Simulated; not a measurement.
A trial structure of HfS2 was built thus: TmMg2 type (Fd-3m) distorted into a subgroup (P-4n2, No. 118) (largest shift (Å) 0.25). The dimensions are guesses.

```yaml
crystal:
  lattice:
    - [6.34343, 0.00000, 0.00000]
    - [0.00000, 6.34343, 0.00000]
    - [0.00000, 0.00000, 8.58552]
  atoms:
    - { symbol: Hf, position: [0.00000, 0.00000, 0.00000] }
    - { symbol: Hf, position: [0.50000, 0.50000, 0.50000] }
    - { symbol: Hf, position: [0.50000, 0.00000, 0.75000] }
    - { symbol: Hf, position: [0.00000, 0.50000, 0.25000] }
    - { symbol: S, position: [0.47722, 0.21732, 0.12741] }
    - { symbol: S, position: [0.02278, 0.71732, 0.62741] }
    - { symbol: S, position: [0.71732, 0.97722, 0.37259] }
    - { symbol: S, position: [0.21732, 0.52278, 0.87259] }
    - { symbol: S, position: [0.52278, 0.78268, 0.12741] }
    - { symbol: S, position: [0.97722, 0.28268, 0.62741] }
    - { symbol: S, position: [0.28268, 0.02278, 0.37259] }
    - { symbol: S, position: [0.78268, 0.47722, 0.87259] }
```

Computed with DFT PBE, scalar-relativistic, plane waves, PAW. Cutoff 420 eV, Gaussian smearing, Γ-centred meshes. Cell and atoms relax first on a coarse mesh and then on a finer one. In between, the cell is made exact in the group found at 0.06 Å. In metals the finer mesh still leaves noise of several meV/atom or more. The steps can't lower the symmetry of their start. No spin polarisation.

A guess keeps its type if space group and coordination stay and the shape of the cell changes little (axis ratios within about 15 %, angles within 6°); the volume may change.

Question: Does this structure survive the relaxation?

Answer: It doesn't keep its type. The symmetry stays P-4n2 (No. 118). The volume per atom shrinks by 18.2 %, from 28.8 to 23.6 Å³. The shortest distance goes from 2.73 Å (S–S) to 2.44 Å (Hf–S). The ratio c/a of the conventional cell changes by a factor of 0.71. Counting neighbours within 15 % of an atom's shortest distance, the start has Hf 16, S 3 and the end Hf 4, S 2. In detail, at the end Hf on a site of symmetry -4 is surrounded by 4 S at 2.44 Å; Hf on a site of symmetry 222 is surrounded by 4 S at 2.53 Å and 4 S at 3.19 Å; around S lie 2 Hf at 2.44–2.53 Å.

```
CELL_PARAMETERS angstrom
6.63808 0.00000 0.00000
0.00000 6.63808 0.00000
0.00000 0.00000 6.41662
ATOMIC_POSITIONS crystal
Hf 0.00000 0.00000 0.00000
Hf 0.50000 0.50000 0.50000
Hf 0.50000 0.00000 0.75000
Hf 0.00000 0.50000 0.25000
S 0.30330 0.20646 0.01238
S 0.19670 0.70646 0.51238
S 0.70646 0.80330 0.48762
S 0.20646 0.69670 0.98762
S 0.69670 0.79354 0.01238
S 0.80330 0.29354 0.51238
S 0.29354 0.19670 0.48762
S 0.79354 0.30330 0.98762
```

The last run used a 6×6×6 mesh for its 12-atom cell and Gaussian smearing of 0.10 eV. These runs have no spin–orbit coupling, which can matter for Hf. A structure relaxed within its symmetry needn't be a true minimum.

Wall-clock times with 12 atoms in the input, where recorded: PBE single point, 62 s; PBE cell relaxation (3 runs), 6.4 to 22 min each. They ran on one thread of Intel Xeon at 2.5 GHz (Skylake/Cascade Lake). Launch command: `dft run input.yaml --threads 1 --pin off --max-ram 2560MiB --backend cpu --events-out ev --progress --plain --runs-dir out`. Each time covers all that its run computed. The hosts were shared, and the program was a development build.
